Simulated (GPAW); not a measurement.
# Photoemission of a BP sheet with a substitutional Ni in every 6 sites, part 2 of 6

Aim: core-level components, unfolded bands and work function of a BP sheet with a substitutional Ni in every 6 sites.

GPAW 26.7.0; DFT, LDA, PAW datasets of GPAW, plane waves, scalar-relativistic.

So far, gap on the path (eV): step 2 (the plain sheet) 0.835.

## Step 3: Relaxing the atoms

System of this step: NiB3P2. The cell holds 6 atoms: 1 Ni, 3 B and 2 P. Its edges and angles: a = 5.560 Å, b = 5.560 Å, c = 14.601 Å, α = 90.0°, β = 90.0°, γ = 120.0°. It derives from BP. How the cell was made: modified sheet; atom substituted; group: Ni. Vacuum lies along c.

The cut or typed positions aren't at rest, and spectra shift with geometry, so the relaxation comes first. A dipole correction cancels the field between unlike faces.

Contents of run.py:

```python
import json
import numpy as np
from ase import Atoms
from ase.parallel import paropen
from gpaw import GPAW, PW, FermiDirac, Mixer, MixerDif, setup_paths
from ase.constraints import FixAtoms
from ase.optimize import BFGS

atoms = Atoms(['Ni', 'B', 'P', 'B', 'B', 'P'],
              cell=[[4.815, 2.779942, 0.0], [-4.815, 2.779942, 0.0], [0.0, 0.0, 14.601052]],
              scaled_positions=[[0.997076, 0.335806, 0.520582], [0.997022, 0.66541, 0.481454], [0.669491, 0.672476, 0.480893], [0.670387, 0.00241, 0.480797], [0.328511, 0.331009, 0.480429], [0.336616, 0.99819, 0.479418]],
              pbc=(True, True, False),
              magmoms=[1.0, 0.3, 0.0, 0.3, 0.3, 0.0])
params = dict(mode=PW(500),
              xc='LDA',
              kpts={'size': (6, 6, 1), 'gamma': True},
              occupations=FermiDirac(0.03),
              nbands=-8,
              maxiter=200,
              txt='gs.txt',
              mixer=MixerDif(0.05, 8, 80),
              poissonsolver={'dipolelayer': 'xy'})
atoms.calc = calc = GPAW(**params)
opt = BFGS(atoms, trajectory='relax.traj', logfile='relax.log')
done = opt.run(fmax=0.03, steps=45)
atoms.get_potential_energy()
ef = calc.get_fermi_level()
nk, ns = len(calc.get_ibz_k_points()), calc.get_number_of_spins()
out = dict(free=atoms.get_potential_energy(force_consistent=True), ef=ef, nel=calc.get_number_of_electrons(), cell=atoms.cell[:], frac=atoms.get_scaled_positions(wrap=False),
           eig=[[calc.get_eigenvalues(k, s) for k in range(nk)] for s in range(ns)], forces=atoms.get_forces(apply_constraint=False), moments=atoms.get_magnetic_moments(), done=bool(done))
out['v'] = calc.get_electrostatic_potential().mean(axis=(0, 1))
with paropen('out.json', 'w') as f:
    json.dump(out, f, default=lambda a: a.tolist())
```

Run with:

```
$ OMP_NUM_THREADS=1 mpirun -n 4 gpaw python run.py > run.log
```

Numbers of over 12 decimals in the logs are rounded to 6 here.

Log:

```text
__  _  _
 | _ |_)|_||  |
 |__||  | ||/\| - 26.7.0

units:  Angstrom and eV
cores:  4
OpenMP: True

Versions:

Paths:

Git-hashes:

OMP_NUM_THREADS: 1

Environment variables:
  GPAW_CPUPY:          False
  GPAW_DEBUG:          False
  GPAW_MPI_BACKEND:    cgpaw
  GPAW_MPI_OPTIONS:    None
  GPAW_NO_C_EXTENSION: False
  GPAW_NO_GPU_MPI:     False
  GPAW_TRACE:          False
  GPAW_USE_GPUS:       False

Input parameters:
  mode=PW(ecut=500.0),
  kpts=MonkhorstPack(size=(6, 6, 1), gamma=True),
  maxiter=200,
  mixer=Pulay(name='pulay', nmaxold=8, beta=0.05, weight=80, sigma=0.015, g_ss=None),
  nbands=-8,
  occupations=Occupations(name='fermi-dirac', width=0.03, fixmagmom=False),
  poissonsolver=PoissonSolver(dipolelayer='xy'),
  xc=XC(name='LDA')

Diagonalizing LCAO Hamiltonian
Converting LCAO to pw mode

                        Ni
        P       P    B
               B       B

Atoms  # Å, Bohr magnetons
|   | symbol |         x |        y |        z |    initial magnetic moments |
|---|--------|-----------|----------|----------|-----------------------------|
| 0 |     Ni |  3.184015 | 3.705335 | 7.601045 | ( 0.0000,  0.0000,  1.0000) |
| 1 |      B |  1.596712 | 4.621465 | 7.029735 | ( 0.0000,  0.0000,  0.3000) |
| 2 |      P | -0.014373 | 3.730590 | 7.021544 | ( 0.0000,  0.0000,  0.0000) |
| 3 |      B |  3.216309 | 1.870337 | 7.020142 | ( 0.0000,  0.0000,  0.3000) |
| 4 |      B | -0.012028 | 1.833427 | 7.014769 | ( 0.0000,  0.0000,  0.3000) |
| 5 |      P | -3.185479 | 3.710683 | 7.000007 | ( 0.0000,  0.0000,  0.0000) |

Unit cell  # Å
| periodic |         x |        y |         z |   lengths |     angles |
|----------|-----------|----------|-----------|-----------|------------|
|      yes |  4.815000 | 2.779942 |  0.000000 |  5.559883 |  90.000000 |
|      yes | -4.815000 | 2.779942 |  0.000000 |  5.559883 |  90.000000 |
|       no |  0.000000 | 0.000000 | 14.601052 | 14.601052 | 119.999992 |

Number of symmetries: 1
Symmetry operations  # r_c * U_cc + t_c -> r_c
|   | kind |            matrix            |
|---|------|------------------------------|
| 0 |  E   |  1, 0, 0,  0, 1, 0,  0, 0, 1 |

BZ-sampling:
  Number of BZ points: 36
  Number of IBZ points: 20

  Monkhorst-Pack size: [6, 6, 1]
  Monkhorst-Pack shift: [0.083333, 0.083333, 0.0]

K-points  # in reciprocal-cell coordinates
|     |                                coordinates |     weight |
|-----|--------------------------------------------|------------|
|   0 | (  0.00000000,   0.00000000,   0.00000000) | 0.02777778 |
|   1 | (  0.00000000,   0.16666667,   0.00000000) | 0.05555556 |
|   2 | (  0.00000000,   0.33333333,   0.00000000) | 0.05555556 |
|   3 | (  0.00000000,   0.50000000,   0.00000000) | 0.02777778 |
|   4 | (  0.16666667,  -0.33333333,   0.00000000) | 0.05555556 |
|   5 | (  0.16666667,  -0.16666667,   0.00000000) | 0.05555556 |
|   6 | (  0.16666667,   0.00000000,   0.00000000) | 0.05555556 |
|   7 | (  0.16666667,   0.16666667,   0.00000000) | 0.05555556 |
|   8 | (  0.16666667,   0.33333333,   0.00000000) | 0.05555556 |
|   9 | (  0.16666667,   0.50000000,   0.00000000) | 0.05555556 |
| ... |                                            |            |
|  19 | (  0.50000000,   0.50000000,   0.00000000) | 0.02777778 |

Plane wave coefficients: 9983
Cutoff: 500.0 eV

Spin-components: 2 (collinear spins)
Bands:           26
Projectors:      31
Spin-degeneracy: 1
Datatype:        complex128

  Storage: CPU
  Wave functions: 166_117_120 bytes (41_529_280 per core)
  Projectors: 99_031_360 bytes (24_757_840 per core)

Parallelization:
  kpt:    4
  domain: 1
  band:   1

Density:
  Valence electrons: 35.0
  Components: 2
  Grid points: [30 30 80]
  Charge: 0.0  # |e|

Potential:
  Grid points: [30 30 80]

species:
  Ni:
    name:    Nickel
    Z:       28.0
    valence: 16
    core:    12
    charge:  0.0  # [|e|]
    file:    Ni.LDA.gz
    compensation charges:
      type: gauss
      rc: 0.36  # [Å]
      lmax: 2
    cutoffs:
      filter: 2.14  # [Å]
      core: 1.98  # [Å]
    projectors
    | kind |    occ | energy [eV] | rcut [Å] |
    |------|--------|-------------|----------|
    |   4s |  2.000 |      -5.858 |    1.164 |
    |   3p |  6.000 |     -71.266 |    1.207 |
    |   4p |  0.000 |      -1.338 |    1.207 |
    |   3d |  8.000 |      -9.141 |    1.138 |
    |    s |        |      21.353 |    1.164 |
    |    d |        |      18.071 |    1.138 |

    Using partial waves for Ni as LCAO basis

  B:
    name:    Boron
    Z:       5.0
    valence: 3
    core:    2
    charge:  0.0  # [|e|]
    file:    B.LDA.gz
    compensation charges:
      type: gauss
      rc: 0.20  # [Å]
      lmax: 2
    cutoffs:
      filter: 1.14  # [Å]
      core: 1.42  # [Å]
    projectors
    | kind |    occ | energy [eV] | rcut [Å] |
    |------|--------|-------------|----------|
    |   2s |  2.000 |      -9.383 |    0.635 |
    |   2p |  1.000 |      -3.714 |    0.635 |
    |    s |        |      17.828 |    0.635 |
    |    p |        |      23.498 |    0.635 |
    |    d |        |       0.000 |    0.635 |

    Using partial waves for B as LCAO basis

  P:
    name:    Phosphorus
    Z:       15.0
    valence: 5
    core:    10
    charge:  0.0  # [|e|]
    file:    P.LDA.gz
    compensation charges:
      type: gauss
      rc: 0.30  # [Å]
      lmax: 2
    cutoffs:
      filter: 1.69  # [Å]
      core: 1.81  # [Å]
    projectors
    | kind |    occ | energy [eV] | rcut [Å] |
    |------|--------|-------------|----------|
    |   3s |  2.000 |     -14.015 |    0.953 |
    |   3p |  3.000 |      -5.596 |    0.953 |
    |    s |        |      13.197 |    0.953 |
    |    p |        |      21.615 |    0.953 |
    |    d |        |       0.000 |    0.953 |

    Using partial waves for P as LCAO basis

Reference energy: -61833.650337  # eV

eigensolver:
  PPCG
  Converge bands: occupied
  niter=2

density mixing:
  Pulay-Mixer
  Linear mixing parameters: 0.05
  Old densities: 8
  Fourier metric: weight=80, sigma=0.015

occupation numbers:
  Fermi-Dirac:
    width: 0.0300  # eV

<gpaw.new.pw.poisson.DipoleLayerPWPoissonSolver object at 0x53e8aeaf9970>
xc functional:
  name: None

Initialization done in: 2.190 s

convergence criteria:
- Maximum [total energy] change in last 3 cyles: 0.0005 eV / valence electron
- Maximum integral of absolute [dens]ity change: 0.0001 electrons / valence electron
- Maximum integral of absolute [eigenst]ate change: 4e-08 eV^2 / valence electron
maximum number of iterations: 200

SCF iterations
|iter     |     time |      energy | eigst |  dens |  magmom |
[...]
| 0 |     Ni |  3.207145 | 3.707748 | 7.628029 | ( 0.0000,  0.0000,  0.0000) |
| 1 |      B |  1.642924 | 4.610743 | 7.032395 | ( 0.0000,  0.0000,  0.0000) |
| 2 |      P | -0.005384 | 3.710048 | 6.988604 | ( 0.0000,  0.0000, -0.0000) |
| 3 |      B |  3.204164 | 1.902219 | 7.031273 | ( 0.0000,  0.0000,  0.0000) |
| 4 |      B | -0.047809 | 1.832448 | 7.031184 | ( 0.0000,  0.0000,  0.0000) |
| 5 |      P | -3.215991 | 3.708566 | 6.975687 | ( 0.0000,  0.0000, -0.0000) |

Unit cell  # Å
| periodic |         x |        y |         z |   lengths |     angles |
|----------|-----------|----------|-----------|-----------|------------|
|      yes |  4.815000 | 2.779942 |  0.000000 |  5.559883 |  90.000000 |
|      yes | -4.815000 | 2.779942 |  0.000000 |  5.559883 |  90.000000 |
|       no |  0.000000 | 0.000000 | 14.601052 | 14.601052 | 119.999992 |

Initialization done in: 0.790 s

convergence criteria:
- Maximum [total energy] change in last 3 cyles: 0.0005 eV / valence electron
- Maximum integral of absolute [dens]ity change: 0.0001 electrons / valence electron
- Maximum integral of absolute [eigenst]ate change: 4e-08 eV^2 / valence electron
maximum number of iterations: 200

SCF iterations
|iter     |     time |      energy | eigst |  dens |  magmom |
|---------|----------|-------------|-------|-------|---------|
|iter:   1|     747s |  -38.031122c| -2.99 |       |  +0.0000|
[...]
|iter:   3|     756s |  -38.030993c| -4.29 | -3.16 |  +0.0000|
|iter:   4|     761s |  -38.030800c| -4.47 | -3.25 |  +0.0000|
|iter:   5|     765s |  -38.030775c| -4.82 | -3.51 |  +0.0000|
|iter:   6|     770s |  -38.030742c| -5.07 | -3.67 |  +0.0000|
|iter:   7|     774s |  -38.030736c| -5.41 | -3.97 |  +0.0000|
[...]
|iter:  11|     793s |  -38.030734c| -6.54 | -5.03c|  +0.0000|
|iter:  12|     797s |  -38.030734c| -6.79 | -5.39c|  +0.0000|
|iter:  13|     802s |  -38.030734c| -7.00 | -5.49c|  +0.0000|
|iter:  14|     806s |  -38.030734c| -7.23 | -5.71c|  +0.0000|
|iter:  15|     811s |  -38.030734c| -7.43c| -5.89c|  +0.0000|

Converged in 15 steps
SCF loop duration: 67.764 s (4.518 s/step)
Energy contributions relative to reference atoms: (reference = -61833.650337)

Energy contributions:
  Kinetic:          24.128101
  Coulomb:         -21.936702
  Zero:              0.067873
  External:          0.000000
  Xc:              -40.282258
  Entropy:          -0.015495
  Spinorbit:         0.000000
  ----------------------------
  Free energy:     -38.038481
  Extrapolated:    -38.030734

dipole moment: (37.261771, -1.486759, 0.054886)  # |e|*Ang

Total magnetic moment: (0.000000, 0.000000, 0.000002)

Local magnetic moments
|        x |        y |         z |
|----------|----------|-----------|
[...]
Fermi level: -2.724
Eigenvalues  # (at kpt = [0.000, 0.000, 0.000])
| band index |      eig [eV] | occ [0-1] |      eig [eV] | occ [0-1] |
|------------|---------------|-----------|---------------|-----------|
[...]
|        ... |               |           |               |           |
[...]
No gap
No difference between direct/indirect transitions
vacuum-level: 2.241  # V
Workfunctions: 4.779, 5.150 eV (top, bottom)

Forces  # eV/Ang
|        x |        y |        z |
|----------|----------|----------|
[...]
Force computation time: 0.489  # s

                        Ni
        P       P    B
               B       B

Atoms  # Å, Bohr magnetons
|   | symbol |         x |        y |        z |    initial magnetic moments |
|---|--------|-----------|----------|----------|-----------------------------|
| 0 |     Ni |  3.206548 | 3.707354 | 7.627809 | ( 0.0000,  0.0000,  0.0000) |
| 1 |      B |  1.642816 | 4.611158 | 7.032843 | ( 0.0000,  0.0000,  0.0000) |
| 2 |      P | -0.005097 | 3.709455 | 6.987954 | ( 0.0000,  0.0000, -0.0000) |
| 3 |      B |  3.203864 | 1.902618 | 7.031743 | ( 0.0000,  0.0000,  0.0000) |
| 4 |      B | -0.047017 | 1.832827 | 7.031409 | ( 0.0000,  0.0000,  0.0000) |
| 5 |      P | -3.216065 | 3.708363 | 6.975408 | ( 0.0000,  0.0000, -0.0000) |

Unit cell  # Å
| periodic |         x |        y |         z |   lengths |     angles |
|----------|-----------|----------|-----------|-----------|------------|
|      yes |  4.815000 | 2.779942 |  0.000000 |  5.559883 |  90.000000 |
|      yes | -4.815000 | 2.779942 |  0.000000 |  5.559883 |  90.000000 |
|       no |  0.000000 | 0.000000 | 14.601052 | 14.601052 | 119.999992 |

Initialization done in: 0.777 s

convergence criteria:
- Maximum [total energy] change in last 3 cyles: 0.0005 eV / valence electron
- Maximum integral of absolute [dens]ity change: 0.0001 electrons / valence electron
- Maximum integral of absolute [eigenst]ate change: 4e-08 eV^2 / valence electron
maximum number of iterations: 200

SCF iterations
|iter     |     time |      energy | eigst |  dens |  magmom |
|---------|----------|-------------|-------|-------|---------|
|iter:   1|     816s |  -38.030829c| -4.27 |       |  +0.0000|
|iter:   2|     821s |  -38.030823c| -5.39 | -3.56 |  +0.0000|
|iter:   3|     825s |  -38.030803c| -5.56 | -3.62 |  +0.0000|
|iter:   4|     830s |  -38.030801c| -6.06 | -3.92 |  +0.0000|
|iter:   5|     835s |  -38.030797c| -6.33 | -4.02c|  +0.0000|
|iter:   6|     839s |  -38.030794c| -6.52 | -4.22c|  +0.0000|
|iter:   7|     844s |  -38.030794c| -6.78 | -4.47c|  +0.0000|
|iter:   8|     848s |  -38.030794c| -7.20 | -4.91c|  +0.0000|
|iter:   9|     853s |  -38.030795c| -7.40c| -4.95c|  +0.0000|

Converged in 9 steps
SCF loop duration: 40.913 s (4.546 s/step)
Energy contributions relative to reference atoms: (reference = -61833.650337)

Energy contributions:
  Kinetic:          24.158126
  Coulomb:         -21.961725
  Zero:              0.067864
  External:          0.000000
  Xc:              -40.287295
  Entropy:          -0.015529
  Spinorbit:         0.000000
  ----------------------------
  Free energy:     -38.038559
  Extrapolated:    -38.030795

dipole moment: (37.254077, -1.487927, 0.054709)  # |e|*Ang

Total magnetic moment: (0.000000, 0.000000, 0.000001)

Local magnetic moments
|        x |        y |         z |
|----------|----------|-----------|
[...]
| 0.000000 | 0.000000 |  0.000000 |  # B    4
| 0.000000 | 0.000000 | -0.000000 |  # P    5

Fermi level: -2.724
Eigenvalues  # (at kpt = [0.000, 0.000, 0.000])
| band index |      eig [eV] | occ [0-1] |      eig [eV] | occ [0-1] |
|------------|---------------|-----------|---------------|-----------|
[...]
|        ... |               |           |               |           |
[...]
|         18 |        -1.732 |     0.000 |        -1.732 |     0.000 |
|         19 |        -1.256 |     0.000 |        -1.256 |     0.000 |
|         20 |        -1.255 |     0.000 |        -1.255 |     0.000 |
|         21 |        -0.109 |     0.000 |        -0.109 |     0.000 |
|         22 |         1.400 |     0.000 |         1.400 |     0.000 |
|         23 |         2.189 |     0.000 |         2.189 |     0.000 |
|         24 |         2.579 |     0.000 |         2.579 |     0.000 |
|         25 |         2.910 |     0.000 |         2.911 |     0.000 |

No gap
No difference between direct/indirect transitions
vacuum-level: 2.241  # V
Workfunctions: 4.779, 5.150 eV (top, bottom)

Forces  # eV/Ang
|        x |        y |        z |
|----------|----------|----------|
| -0.00739 |  0.00710 | -0.01817 |  # Ni   0
| -0.00807 |  0.00168 |  0.01899 |  # B    1
|  0.00384 |  0.00319 | -0.02423 |  # P    2
| -0.00138 | -0.00525 |  0.01532 |  # B    3
|  0.00917 | -0.01191 |  0.01743 |  # B    4
|  0.00397 |  0.00509 | -0.00930 |  # P    5

Force computation time: 0.496  # s

timing:  # [seconds]
  Total:  860.518  # ━━━━━━━━━━━━━━━━━━━━━━━━━━━━━━━━━━━━━━━━━━━━━━━━━━━━━━━━
  Init:     1.776  #
  SCF:    845.164  # ━━━━━━━━━━━━━━━━━━━━━━━━━━━━━━━━━━━━━━━━━━━━━━━━━━━━━━━
  Forces:   5.381  # ╸
  Move:     7.325  # ╸

Max RSS: 360.320  # MiB
```

It took 14 min on 4 MPI ranks of Arm Neoverse V1, shared host; 57 min of CPU time.

Step by step:

```csv
step,energy less that of the first step (eV),largest force (eV/Å)
1,0.0000,0.8454
2,-0.0290,0.4829
3,-0.0520,0.2050
4,-0.0537,0.1407
5,-0.0556,0.1439
6,-0.0563,0.1407
7,-0.0581,0.1176
8,-0.0590,0.0776
9,-0.0593,0.0345
10,-0.0594,0.0247
```

The atoms that moved most (Å):

```csv
atom,dx,dy,dz,length
B2,0.046,-0.010,0.003,0.047
P3,0.009,-0.021,-0.034,0.041
P6,-0.031,-0.002,-0.025,0.039
B5,-0.035,-0.001,0.017,0.039
B4,-0.012,0.032,0.012,0.036
Ni1,0.023,0.002,0.027,0.035
```

The relaxed structure:

```xyz
6
Lattice="4.8150 2.7799 0.0000 -4.8150 2.7799 0.0000 0.0000 0.0000 14.6011" Properties=species:S:1:pos:R:3
Ni    3.2065    3.7074    7.6278
B     1.6428    4.6112    7.0328
P    -0.0051    3.7095    6.9880
B     3.2039    1.9026    7.0317
B    -0.0470    1.8328    7.0314
P    -3.2161    3.7084    6.9754
```

This step gave:

```yaml
free_energy: -38.04 eV
fermi_energy: -2.724 eV
work_function_upper_face: 4.780 eV
work_function_lower_face: 5.15 eV
```

The relaxation ends 9.9 meV an atom lower, with a largest force of 0.025 eV/Å on the free atoms.

(Part 2 of 6 ends here.)

[Logs are printed without paths, hosts, clocks, repeated set-up lines and the standing remarks that a program may print on its own settings, such as how far it seeks lower states.]

[Hosts, paths, dates, database ids (printed as entryN), source tags and the programs' standing remarks are cut or masked in the printed files.]

[Maps of the electrostatic potential energy from the unnamed code leave out the sawtooth potential of an applied field or a dipole correction, so their vacuum need not be flat; work functions include it.]
